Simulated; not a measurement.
**AgRhO2 (delafossite): other levels of theory at one geometry**

The task here is to estimate one member of a computed series from the others.

Method: DFT at several levels, plane waves, PAW.

3 further runs of the same task are left out: 2 that didn't finish, 1 set aside as unsound or not needed. Runs told in other sessions of the task aren't counted.

## The system as given

Symmetry: R-3m, No. 166, trigonal system. The conventional cell has a = 3.106 Å, b = 3.106 Å, c = 18.852 Å, α = 90.00°, β = 90.00°, γ = 120.00°. Ag (site symmetry -3m) is surrounded by 2 O at 2.14 Å. Rh (site symmetry -3m) is surrounded by 6 O at 2.06 Å. O (site symmetry 3m) is surrounded by 3 Rh at 2.06 Å and 1 Ag at 2.14 Å.

Coordinates:

```
CELL_PARAMETERS angstrom
1.55299 0.89662 6.28398
-1.55299 0.89662 6.28398
0.00000 -1.79324 6.28398
ATOMIC_POSITIONS crystal
Ag 0.00000 0.00000 0.00000
Rh 0.50000 0.50000 0.50000
O 0.11327 0.11327 0.11327
O 0.88673 0.88673 0.88673
```

This cell comes from an earlier session at PBE: 13.125 Å³/atom at 0.00 GPa, on a 12×12×12 mesh, mesh gap 0.46 eV.

Levels to run: PBE+SOC; r²SCAN; PBEsol; LDA; HSE06. Hardware: 2 threads of Arm Neoverse V1, shared host.

Set-up of the first run:

Contents of input.yaml:

```yaml
crystal:
  lattice:
    - [1.5529945838, 0.896621841, 6.2839802197]
    - [-1.5529945838, 0.896621841, 6.2839802197]
    - [0.0, -1.7932436821, 6.2839802197]
  atoms:
    - { symbol: Ag, position: [0.0, 0.0, 0.0] }
    - { symbol: Rh, position: [0.5, 0.5, 0.5] }
    - { symbol: O, position: [0.1132693002, 0.1132693002, 0.1132693002] }
    - { symbol: O, position: [0.8867306998, 0.8867306998, 0.8867306998] }
basis:
  ecutwfc: 420
  ecutrho_ratio: 4
kpoints:
  mp_grid: { grid: [12, 12, 12] }
hamiltonian:
  xc: pbe
scf:
  occupations: { method: gaussian, width: 0.05 }
output:
  forces: true
  stress: true
  eigenvalues: true
  populations: true
  dos: { projected: true, de: 0.02 }
  write_density: true
  write_potential: true
  elf: true
  volumetric_format: npy
magnetization:
  noncollinear: true
  spin_orbit: true
```

Command:

```
$ dft run input.yaml --threads 2 --pin off --max-ram 2662MiB --backend cpu --events-out ev --progress --plain --runs-dir out
```

Among the steps run: PBE+SOC; r²SCAN; PBEsol; LDA; HSE06.

One table of the session follows, with a row left open; its other results are not shown here.

```
  level  gap on the mesh (eV)  pressure (GPa)
    PBE                  0.46             0.0
    LDA                  0.37           -13.3
 PBEsol                  0.39            -7.7
PBE+SOC                  0.48             0.1
 r²SCAN                     ?               ?
  HSE06                  2.19            -5.8
```

**Question.** Estimate the row for r²SCAN.

The run gave: gap on the mesh (eV): 0.84; pressure (GPa): -4.4. In the column «gap on the mesh (eV)» it lies between PBE+SOC (0.48) and HSE06 (2.19).

The pressure runs from -13.3 GPa (LDA) to 0.1 GPa (PBE+SOC); a negative pressure means that level wants a smaller cell, a positive one a larger cell. The gap is widest with HSE06 (2.19 eV) and narrowest with LDA (0.37 eV). Total energies of different levels have different zeros and can't be compared.

Limits of these values: Warnings in the runs' records: stress scf threshold loose, stress exchange threshold loose.

Wall-clock times with 4 atoms in the input: LDA single point, 8.9 s; PBEsol single point, 9.2 s; r2SCAN single point, 26 s; PBE single point, 51 s; HSE06 single point, 73 s; PBE single point with spin-orbit coupling, 90 s. They ran on 2 threads of Arm Neoverse V1. Each time covers all that its run computed. The machines were shared with other jobs. The program was a development build.
